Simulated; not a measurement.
Structure relaxation of Ca₃Si

Method: DFT PBE, scalar-relativistic, plane waves, PAW. Cutoff 420 eV, Γ-centred k mesh, Gaussian smearing, no spin polarisation in the final step.

The start puts Ca₃Si on the Cu3Au (L1_2) structure type (Pm-3m, No. 221), with Si in place of Au, Ca in place of Cu, at a guessed volume.

```xyz
4
Lattice="4.5991 0.0000 0.0000 0.0000 4.5991 0.0000 0.0000 0.0000 4.5991" Properties=species:S:1:pos:R:3 pbc="T T T"
Ca    0.0000    2.2995    2.2995
Ca    2.2995    0.0000    2.2995
Ca    2.2995    2.2995    0.0000
Si    0.0000    0.0000    0.0000
```

Cell and atoms relax at zero pressure; the relaxation can't lower the symmetry of the start. After a coarse first stage the cell is made exact in the group found at 0.06 Å.

Energies over the elements count from the elements' standard structures at the same level, with no empirical corrections.

Describe the relaxed structure.

It keeps Pm-3m (No. 221). The result has the Cu3Au (L1_2) structure. Conventional cell: a = 4.832 Å. Ca has 4 Si at 3.42 Å and 8 Ca at 3.42 Å; around Si lie 12 Ca at 3.42 Å.

Space group Pm-3m (No. 221). a = 4.832 Å, b = 4.832 Å, c = 4.832 Å, α = 90.00°, β = 90.00°, γ = 90.00°
| atom | site | symmetry | x | y | z |
| --- | --- | --- | --- | --- | --- |
| Ca | 3c | 4/mm.m | 0.0000 | 0.5000 | 0.5000 |
| Si | 1a | m-3m | 0.0000 | 0.0000 | 0.0000 |

What are its volume, energy, density and gap?

The volume per atom is 28.20 Å³ and the density is 2.18 g/cm³. The energy over the elements is -0.19 eV/atom and the gap on the 10×10×10 mesh is 0 eV (a metal).

The final run used a 10×10×10 mesh on its 4-atom cell and 0.10 eV smearing. The k mesh leaves about 4 meV/atom of noise in metals. A later test with randomly moved atoms came back to it. The steps took of the order of 19 core-seconds in all.

Cost: 5 runs of about 4.2 core-minutes in all, on Intel Xeon 6975P-C (Granite Rapids) (shared hosts).